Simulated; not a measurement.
A 12-atom cell of Zr3SiO8 built on tetragonal HfO2 (relaxed group Pmm2): a relaxation of cell and atoms (r2SCAN). It starts from the PBE minimum.

Input file:
```yaml
crystal:
  lattice:
    - [3.4673738434, 0.0, 0.0]
    - [0.0, 7.1438547984, 0.0]
    - [0.0, 0.0, 5.4649822565]
  atoms:
    - { symbol: Zr, position: [0.5, 0.2571922454, 0.4902931496] }
    - { symbol: Si, position: [0.0, 0.0, 0.0249871103] }
    - { symbol: O, position: [0.5, 0.0, 0.3910583937] }
    - { symbol: O, position: [0.0, 0.2156524252, 0.1577948407] }
    - { symbol: O, position: [0.0, 0.2653239671, 0.6768001105] }
    - { symbol: O, position: [0.5, 0.0, 0.9011729939] }
    - { symbol: Zr, position: [0.5, 0.7428077546, 0.4902931496] }
    - { symbol: Zr, position: [0.0, 0.5, -0.0245467062] }
    - { symbol: O, position: [0.5, 0.5, 0.2697654543] }
    - { symbol: O, position: [0.0, 0.7843475748, 0.1577948407] }
    - { symbol: O, position: [0.0, 0.7346760329, 0.6768001105] }
    - { symbol: O, position: [0.5, 0.5, 0.7877865524] }
kpoints:
  mp_grid: { grid: [6, 4, 4] }
hamiltonian:
  xc: r2scan
scf:
  occupations: { method: fermi_dirac, width: 0.02 }
relax:
  f_tol: 0.005
  cell: {}
```

Wall time 43 s on 1 × NVIDIA H100 80GB HBM3 with 2 threads of AMD EPYC 7R13 Processor (Zen 3) (shared host), load about 1.4 per core; peak host memory 1.2 GiB.

Output, abridged:
```
Pseudopotential: Zr, paw, valence charge 12, recommended cutoff 500 eV (meta_gga)
Pseudopotential: Si, paw, valence charge 4, recommended cutoff 500 eV (meta_gga)
Pseudopotential: O, paw, valence charge 6, recommended cutoff 500 eV (meta_gga)
Functional definition: r2SCAN
Crystal: 12 atoms, lattice volume = 135.370 Å³
Basis set: ecut = 500 eV, 3453 PW (Γ)
Bands: 56, of which v1, the nominal top of the filled ones, is band 44 counted from 1 (43 counted from 0)
Symmetry: 4 space group operations
Space group: Pmm2 (ITA 25)
k-points: 36 of 96 (time reversal used)
relax step 1: F+E_penalty+E_count = -17791.48263052 eV  max|allowed force component| = 2.992e-1 eV/Å  Δτ_max = 0.0000 Å  P = -4.536 GPa  Ω = 135.370 Å³
relax step 2: F+E_penalty+E_count = -17791.52173851 eV  max|allowed force component| = 2.236e-1 eV/Å  Δτ_max = 0.0126 Å  P = +0.452 GPa  Ω = 131.954 Å³
relax step 3: F+E_penalty+E_count = -17791.52635482 eV  max|allowed force component| = 7.742e-2 eV/Å  Δτ_max = 0.0130 Å  P = +0.021 GPa  Ω = 132.325 Å³
relax step 4: F+E_penalty+E_count = -17791.52721313 eV  max|allowed force component| = 6.025e-2 eV/Å  Δτ_max = 0.0042 Å  P = -0.099 GPa  Ω = 132.372 Å³
relax step 5: F+E_penalty+E_count = -17791.52772732 eV  max|allowed force component| = 4.549e-2 eV/Å  Δτ_max = 0.0049 Å  P = -0.033 GPa  Ω = 132.349 Å³
relax step 6: F+E_penalty+E_count = -17791.52854839 eV  max|allowed force component| = 1.258e-1 eV/Å  Δτ_max = 0.0336 Å  P = +0.056 GPa  Ω = 132.278 Å³
relax step 7: F+E_penalty+E_count = -17791.52945280 eV  max|allowed force component| = 4.373e-2 eV/Å  Δτ_max = 0.0063 Å  P = +0.025 GPa  Ω = 132.338 Å³
relax step 8: F+E_penalty+E_count = -17791.52974177 eV  max|allowed force component| = 4.097e-2 eV/Å  Δτ_max = 0.0099 Å  P = +0.011 GPa  Ω = 132.375 Å³
relax step 9: F+E_penalty+E_count = -17791.53017499 eV  max|allowed force component| = 2.922e-2 eV/Å  Δτ_max = 0.0093 Å  P = +0.060 GPa  Ω = 132.372 Å³
relax step 10: F+E_penalty+E_count = -17791.53038458 eV  max|allowed force component| = 7.508e-3 eV/Å  Δτ_max = 0.0096 Å  P = -0.024 GPa  Ω = 132.468 Å³
relax step 11: F+E_penalty+E_count = -17791.53035939 eV  max|allowed force component| = 1.780e-2 eV/Å  Δτ_max = 0.0032 Å  P = +0.048 GPa  Ω = 132.464 Å³  (rejected)
relax step 12: F+E_penalty+E_count = -17791.53039559 eV  max|allowed force component| = 4.349e-3 eV/Å  Δτ_max = 0.0016 Å  P = -0.002 GPa  Ω = 132.475 Å³
relax step 13: F+E_penalty+E_count = -17791.52839321 eV  max|allowed force component| = 4.369e-3 eV/Å  Δτ_max = 0.0000 Å  P = +0.010 GPa  Ω = 132.475 Å³  (SCF on a basis re-selected at this cell)
Free energy (F): -17791.528393 eV
Fermi energy:    11.731914 eV
--- Forces (eV/Å), atoms counted from 1 ---
  atom   1  Zr      0.00000    -0.00275    -0.00091
  atom   2  Si      0.00000      0.00000    -0.00184
  atom   3  O       0.00000      0.00000      0.00165
  atom   4  O       0.00000      0.00437      0.00149
  atom   5  O       0.00000      0.00242      0.00081
  atom   6  O       0.00000      0.00000    -0.00185
  atom   7  Zr      0.00000      0.00275    -0.00091
  atom   8  Zr      0.00000      0.00000    -0.00151
  atom   9  O       0.00000      0.00000    -0.00128
  atom  10  O       0.00000    -0.00437      0.00149
  atom  11  O       0.00000    -0.00242      0.00081
  atom  12  O       0.00000      0.00000      0.00191
--- Stress (GPa, compression-positive) ---
        0.003860       0.000000       0.000000
        0.000000       0.009139       0.000000
        0.000000       0.000000       0.015827
  P = ⅓ Tr σ = 0.0096 GPa (0.096 kbar)
--- Relaxed structure (12 steps of the walk, 11 accepted, 1 SCFs on fresh bases) ---
  F+E_penalty+E_count = -17791.52839321 eV   max|allowed force component| = 4.369e-3 eV/Å
  cell:  # Å, volume = 132.4755 Å³
    - [3.423983, 0.000000, 0.000000]
    - [0.000000, 7.151402, 0.000000]
    - [0.000000, 0.000000, 5.410193]
  atoms:
    - { symbol: Zr, position: [0.500000, 0.258059, 0.485477] }
    - { symbol: Si, position: [0.000000, 0.000000, 0.028040] }
    - { symbol: O, position: [0.500000, 0.000000, 0.399828] }
    - { symbol: O, position: [0.000000, 0.214153, 0.161589] }
    - { symbol: O, position: [0.000000, 0.264223, 0.679282] }
    - { symbol: O, position: [0.500000, 0.000000, 0.910918] }
    - { symbol: Zr, position: [0.500000, 0.741941, 0.485477] }
    - { symbol: Zr, position: [0.000000, 0.500000, -0.029614] }
    - { symbol: O, position: [0.500000, 0.500000, 0.260881] }
    - { symbol: O, position: [0.000000, 0.785847, 0.161589] }
    - { symbol: O, position: [0.000000, 0.735777, 0.679282] }
    - { symbol: O, position: [0.500000, 0.500000, 0.777252] }
```

In 12 steps the volume changed by -2.1 %; between the first SCF and the last, each on a basis chosen for its cell, the energy fell by 3.8 meV an atom. At the end: space group Pmm2 (No. 25), orthorhombic; conventional cell a = 3.424 Å, b = 7.151 Å, c = 5.410 Å, 11.04 Å³ an atom. Zr has 7 O at 1.90–2.47 Å; Si has 4 O at 1.69–1.83 Å; O has 2 Zr at 1.90 Å; O has 1 Si at 1.69 Å and 3 Zr at 2.29–2.47 Å; O has 3 Zr at 2.01–2.31 Å; O has 2 Si at 1.83 Å; Zr has 8 O at 2.01–2.32 Å; O has 4 Zr at 2.11–2.32 Å (further sites aren't listed).

(Calculated; spin-unpolarised; the phase may be known or hypothetical.)
